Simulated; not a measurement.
Method: DFT PBE, scalar-relativistic, plane waves, PAW. Settings: cutoff 420 eV, Γ-centred meshes spaced at most about 0.3 Å⁻¹, and about 0.25 Å⁻¹ or finer for metals (2π included), Gaussian smearing. Spin is collinear in cells that carry moments; the others ran without spin or lost their moments.

All energies are static (0 K, no zero-point motion).

Two forms of Co2W3 were relaxed alike.

A. (no moments)

Space group R-3m:H (No. 166). a = 4.286 Å, b = 4.286 Å, c = 13.254 Å, α = 90.00°, β = 90.00°, γ = 120.00°
| atom | site | symmetry | x | y | z |
| --- | --- | --- | --- | --- | --- |
| Co | 6c | 3m | 0.0000 | 0.0000 | 0.7978 |
| W | 3a | -3m | 0.0000 | 0.0000 | 0.0000 |
| W | 6c | 3m | 0.6667 | 0.3333 | 0.7370 |

B. (parallel moments up to 1.3 μB)

Space group Fmmm (No. 69). a = 3.300 Å, b = 4.215 Å, c = 20.309 Å, α = 90.00°, β = 90.00°, γ = 90.00°
| atom | site | symmetry | x | y | z |
| --- | --- | --- | --- | --- | --- |
| Co | 8i | mm2 | 0.5000 | 0.0000 | 0.2088 |
| W | 8i | mm2 | 0.5000 | 0.0000 | 0.3873 |
| W | 4b | mmm | 0.5000 | 0.0000 | 0.0000 |

**Question.** Which form is favoured at zero pressure, and by what margin per atom?

**Answer.** B is lower, by 82 meV/atom. A has Co and W ordered on bcc sites, space group R-3m (No. 166), 14.1 Å³/atom and no gap on its mesh; B has space group Fmmm (No. 69), 14.1 Å³/atom and no gap. Counting all near atoms (those within 1.25 times the shortest distance at each site; a plus sign parts nearer from farther groups; a slash parts the counts of unlike sites), A has Co 8+6, W 8+6 and B has Co 12, W 12/8+6. Their magnetic states differ too, which can make part of the margin. Even the lower one lies +0.16 eV/atom against the reference forms of the elements (uncorrected), so neither is stable at this level. In A, around Co lie 5 W at 2.60–2.68 Å, 3 Co at 2.65 Å and 6 W at 3.02–3.03 Å; around W on a site of symmetry -3m lie 6 W at 2.64 Å, 2 Co at 2.68 Å and 6 Co at 3.02 Å; around W on a site of symmetry 3m lie 4 W at 2.55–2.64 Å, 4 Co at 2.60–2.67 Å, 3 Co at 3.03 Å and 3 W at 3.10 Å. In B, around Co lie 2 Co at 2.35 Å, 2 W at 2.56 Å, 6 Co at 2.68–2.69 Å and 2 W at 2.87 Å; W on a site of symmetry mm2 has 2 Co at 2.56 Å, 6 W at 2.68–2.82 Å, 2 Co at 2.87 Å, 2 W at 3.11 Å and 2 W at 3.30 Å; W on a site of symmetry mmm is surrounded by 8 W at 2.68–2.82 Å, 4 W at 3.11 Å and 2 W at 3.30 Å. Both come from invented guesses. The lowest form computed isn't among them: it has Co and W ordered on fcc sites, space group I4/mmm (No. 139), 13.8 Å³/atom and lies 83 meV/atom below the best shown.

Spin–orbit coupling, which can matter for W, is left out. Another magnetic order may lie lower. Cells relaxed within their symmetry can be saddle points. Some structure types and database cells were kept out of the candidates from the start, so a known form may be missing.
